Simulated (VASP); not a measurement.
Write the native input for VASP 6.6.1 that does the following.

```
Task                   : single point
Functional             : PBE
Potentials or basis    : VASP PAW PBE potentials, release 64 (Ge_d, Se)
Cutoff                 : 520 eV
k mesh                 : 6 × 6 × 6
Occupations            : fermi-dirac, width 0.02 eV
Spin                   : no spin polarisation
Dipole correction      : no
Further INCAR settings : ALGO = Normal; EDIFF = 1e-06; NBANDS = 17
```

The structure of GeSe lies in POSCAR:

```
GeSe
1.0
    3.4696057630      0.0000000000      0.0000000000
    0.0000000000      3.4696057630      0.0000000000
    0.0000000000      0.0000000000      3.4696057630
Ge Se
1 1
Direct
    0.0000000000      0.0000000000      0.0000000000
    0.5000000000      0.5000000000      0.5000000000
```

The cell was built by a generator and needn't be a form met in nature.

The input as run:

INCAR

```
SYSTEM = GeSe
  PREC = Accurate
  ENCUT = 520
  EDIFF = 1E-6
  ISMEAR = -1
  SIGMA = 0.02
  LREAL = .FALSE.
  LASPH = .TRUE.
  NELM = 100
  ALGO = Normal
  ISIF = 2
  LWAVE = .FALSE.
  LCHARG = .FALSE.
  GGA = PE
  NBANDS = 17
```

KPOINTS

```
Automatic mesh
0
G
  6 6 6
  0 0 0
```

Potentials or basis: VASP PAW PBE potentials, release 64 (Ge_d, Se).

Command:

```sh
$ cat potpaw_PBE.64/Ge_d/POTCAR potpaw_PBE.64/Se/POTCAR > POTCAR
$ mpirun -np 1 vasp_std > vasp.out
```

Results of the run:

```json
{
  "Pressure": "0.9 GPa",
  "Band gap on the k mesh": "none (metal or under the smearing width)"
}
```

It took 13 s on 1 thread of Intel(R) Xeon(R) Platinum 8488C (Sapphire Rapids), with other jobs on the host, peak memory 0.16 GiB.
